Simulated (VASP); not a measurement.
# GaF (F-43m) in VASP: notebook, part 2 of 2

VASP 6.6.1. The steps go on from the part before.

**3. Band structure, r2SCAN, spin-orbit coupling, no magnetisation**

Input file INCAR:

```
SYSTEM = GaF
PREC = Accurate
ENCUT = 520
EDIFF = 1E-6
ISMEAR = -1
SIGMA = 0.05
LREAL = .FALSE.
LASPH = .TRUE.
NELM = 100
ALGO = Normal
ISIF = 2
LWAVE = .FALSE.
LCHARG = .FALSE.
LNONCOLLINEAR = .TRUE.
MAGMOM = 0 0 0 0 0 0
LORBIT = 11
LSORBIT = .TRUE.
GGA_COMPAT = .FALSE.
METAGGA = R2SCAN
LMIXTAU = .TRUE.
```

Input file KPOINTS:

```
Automatic mesh
0
G
  7 7 7
  0 0 0
```

Input file POSCAR:

```
GaF
1.0
    0.0000000000      2.5769602800      2.5769602800
    2.5769602800      0.0000000000      2.5769602800
    2.5769602800      2.5769602800      0.0000000000
Ga F
1 1
Direct
    0.2500000000      0.2500000000      0.2500000000
    0.0000000000      0.0000000000      0.0000000000
```

Input file KPOINTS_OPT:

```
path GXWKGLUWLK,UX
10
line-mode
reciprocal
 0.0000000000  0.0000000000  0.0000000000  G
 0.5000000000  0.0000000000  0.5000000000  X

 0.5000000000  0.0000000000  0.5000000000  X
 0.5000000000  0.2500000000  0.7500000000  W

 0.5000000000  0.2500000000  0.7500000000  W
 0.3750000000  0.3750000000  0.7500000000  K

 0.3750000000  0.3750000000  0.7500000000  K
 0.0000000000  0.0000000000  0.0000000000  G

 0.0000000000  0.0000000000  0.0000000000  G
 0.5000000000  0.5000000000  0.5000000000  L

 0.5000000000  0.5000000000  0.5000000000  L
 0.6250000000  0.2500000000  0.6250000000  U

 0.6250000000  0.2500000000  0.6250000000  U
 0.5000000000  0.2500000000  0.7500000000  W

 0.5000000000  0.2500000000  0.7500000000  W
 0.5000000000  0.5000000000  0.5000000000  L

 0.5000000000  0.5000000000  0.5000000000  L
 0.3750000000  0.3750000000  0.7500000000  K

 0.6250000000  0.2500000000  0.6250000000  U
 0.5000000000  0.0000000000  0.5000000000  X
```

Potentials or basis: VASP PAW PBE potentials, release 64 (Ga_d, F).

The run is started by

```sh
cat potpaw_PBE.64/Ga_d/POTCAR potpaw_PBE.64/F/POTCAR > POTCAR
mpirun -np 1 vasp_ncl > vasp.out
```

OUTCAR:

```text
SYSTEM = GaF
   PREC = Accurate
   ENCUT = 520
   EDIFF = 1E-6
   ISMEAR = -1
   LREAL = .FALSE.
   LASPH = .TRUE.
   NELM = 100
   ISIF = 2
   LNONCOLLINEAR = .TRUE.
   LORBIT = 11
   LSORBIT = .TRUE.
   METAGGA = R2SCAN

 ion  position               nearest neighbor table
   1  0.250  0.250  0.250-   2 2.23   2 2.23   2 2.23   2 2.23
   2  0.000  0.000  0.000-   1 2.23   1 2.23   1 2.23   1 2.23

  LATTYP: Found a face centered cubic cell.
 ALAT       =     5.1539205600

  Lattice vectors:

 A1 = (   0.0000000000,   2.5769602800,   2.5769602800)
 A2 = (   2.5769602800,   0.0000000000,   2.5769602800)
 A3 = (   2.5769602800,   2.5769602800,   0.0000000000)

[... 1011 lines left out ...]
 l=   3
     0.0000000     0.0000000     0.0000000     0.0000000     0.0000000     0.0000000     0.0000000
     0.0000000     0.0000000     0.0000000     0.0000000     0.0000000     0.0000000     0.0000000
     0.0000000     0.0000000     0.0000000     0.0000000     0.0000000     0.0000000     0.0000000
     0.0000000     0.0000000     0.0000000     0.0000000     0.0000000     0.0000000     0.0000000
     0.0000000     0.0000000     0.0000000     0.0000000     0.0000000     0.0000000     0.0000000
     0.0000000     0.0000000     0.0000000     0.0000000     0.0000000     0.0000000     0.0000000
     0.0000000     0.0000000     0.0000000     0.0000000     0.0000000     0.0000000     0.0000000

 total charge

# of ion       s       p       d       tot
------------------------------------------
    1        1.221   0.232   9.968  11.422
    2        1.769   4.338   0.000   6.108
--------------------------------------------------
tot          2.991   4.570   9.968  17.530

 magnetization (x)

# of ion       s       p       d       tot
------------------------------------------
    1        0.000   0.000   0.000   0.000
    2        0.000  -0.000   0.000  -0.000
--------------------------------------------------
tot          0.000  -0.000   0.000  -0.000

 magnetization (y)

# of ion       s       p       d       tot
------------------------------------------
    1        0.000   0.000   0.000   0.000
    2        0.000   0.000   0.000   0.000
--------------------------------------------------
tot          0.000   0.000   0.000   0.000

 magnetization (z)

# of ion       s       p       d       tot
------------------------------------------
    1       -0.000  -0.000  -0.000  -0.000
    2        0.000   0.000   0.000   0.000
--------------------------------------------------
tot         -0.000  -0.000  -0.000  -0.000
```

OSZICAR:

```text
N       E                     dE             d eps       ncg     rms          rms(c)
DAV:   1     0.183486782972E+03    0.18349E+03   -0.99422E+03  1724   0.240E+03
DAV:   2     0.618949995675E+01   -0.17730E+03   -0.16808E+03  1860   0.555E+02
[... 51 lines left out ...]
DAV:  10    -0.558516376427E+04   -0.13778E-06      908
       N       E                     dE             ncg
DAV:   1     0.141281244041E+05   -0.75652E+04      600
DAV:   2     0.124830722177E+05   -0.16451E+04      600
DAV:   3     0.122296167431E+05   -0.25346E+03      648
DAV:   4     0.122172799203E+05   -0.12337E+02      624
DAV:   5     0.122170431924E+05   -0.23673E+00      624
DAV:   6     0.122170330920E+05   -0.10100E-01      736
DAV:   7     0.122170328332E+05   -0.25880E-03      656
DAV:   8     0.122170328313E+05   -0.19085E-05      568
DAV:   9     0.122170328312E+05   -0.62570E-07      304
```

What came out:

```
Free energy                                           : -16.8920 eV
Pressure                                              : 12.4 GPa
Valence electrons inside the program's atomic spheres : Ga 11.42; F 6.11
```

Caveat: the PAW data sets were made with another functional, which shifts forces and pressure a little.

**4. Band structure, SCAN**

Input file INCAR:

```
PREC = Accurate
ENCUT = 520
EDIFF = 1E-7
ISMEAR = -1
SIGMA = 0.05
LREAL = False
LASPH = True
NELM = 80
ALGO = Normal
ISIF = 2
LWAVE = False
LCHARG = False
METAGGA = SCAN
LMIXTAU = True
```

Input file KPOINTS:

```
regular mesh
0
Gamma
  9 9 9
```

POSCAR is that of step 3.

KPOINTS_OPT, as its differences from that of step 3:

```diff
@@ -1,3 +1,3 @@
 path GXWKGLUWLK,UX
-10
+20
 line-mode
```

The run is started by

```sh
cat potpaw_PBE.64/Ga_d/POTCAR potpaw_PBE.64/F/POTCAR > POTCAR
mpirun -np 1 vasp_std > vasp.out
```

Results (log left out):

| Quantity | Value |
| --- | --- |
| Free energy | -22.1523 eV |
| Pressure | 12.0 GPa |
| Band gap on the k mesh | 1.26 eV, direct |
| Band gap along the path | 1.04 eV, direct |

Levels at the corners of the path, in eV from the valence-band top:
```csv
point,band 7,band 8,band 9,band 10,band 11,band 12,band 13,band 14
Γ,-5.78,-5.78,-5.78,-5.45,6.97,6.97,6.97,11.76
X,-7.94,-6.45,-6.45,0.00,1.04,6.59,6.59,6.99
X,-7.94,-6.45,-6.45,0.00,1.04,6.59,6.59,6.99
W,-7.76,-6.70,-6.58,-0.01,2.40,4.35,5.26,10.36
W,-7.76,-6.70,-6.58,-0.01,2.40,4.35,5.26,10.36
K,-7.82,-6.80,-6.31,-0.15,2.01,4.33,6.69,8.94
K,-7.82,-6.80,-6.31,-0.15,2.01,4.33,6.69,8.94
Γ,-5.78,-5.78,-5.78,-5.45,6.97,6.97,6.97,11.76
Γ,-5.78,-5.78,-5.78,-5.45,6.97,6.97,6.97,11.76
L,-8.14,-6.02,-6.02,-1.63,1.91,6.86,6.86,11.35
L,-8.14,-6.02,-6.02,-1.63,1.91,6.86,6.86,11.35
U,-7.82,-6.80,-6.31,-0.15,2.01,4.33,6.69,8.94
U,-7.82,-6.80,-6.31,-0.15,2.01,4.33,6.69,8.94
W,-7.76,-6.70,-6.58,-0.01,2.40,4.35,5.26,10.36
W,-7.76,-6.70,-6.58,-0.01,2.40,4.35,5.26,10.36
L,-8.14,-6.02,-6.02,-1.63,1.91,6.86,6.86,11.35
L,-8.14,-6.02,-6.02,-1.63,1.91,6.86,6.86,11.35
K,-7.82,-6.80,-6.31,-0.15,2.01,4.33,6.69,8.94
U,-7.82,-6.80,-6.31,-0.15,2.01,4.33,6.69,8.94
X,-7.94,-6.45,-6.45,0.00,1.04,6.59,6.59,6.99
```

Caveat: the PAW data sets were made with another functional, which shifts forces and pressure a little; the mesh misses the band edges, which the band path finds closer together. SCAN opens gaps a little over a GGA but as a rule still falls short of measured ones.

**5. Overview**

| level | spin | k mesh | gap on the mesh (eV) | pressure (GPa) |
| --- | --- | --- | --- | --- |
| r2SCAN | off | 9 × 9 × 9 | 1.15 | 12.4 |
| r2SCAN | SOC, no magnetisation | 7 × 7 × 7 | - | 12.4 |
| SCAN | off | 9 × 9 × 9 | 1.26 | 12.0 |

Alike in all rows: task band structure; potentials or basis VASP PAW PBE potentials, release 64 (Ga_d, F); cell as given; cutoff (eV) 520; smearing fermi-dirac 0.05 eV.

The pressure there spans 12.0 GPa (SCAN) to 12.4 GPa (r2SCAN); a positive pressure means that this level wants a larger cell, a negative one a smaller.

Caveats: the PAW data sets were made with another functional, which shifts forces and pressure a little; the mesh misses the band edges, which the band path finds closer together (some runs).

Absolute energies hang on the potentials; compare differences alone.
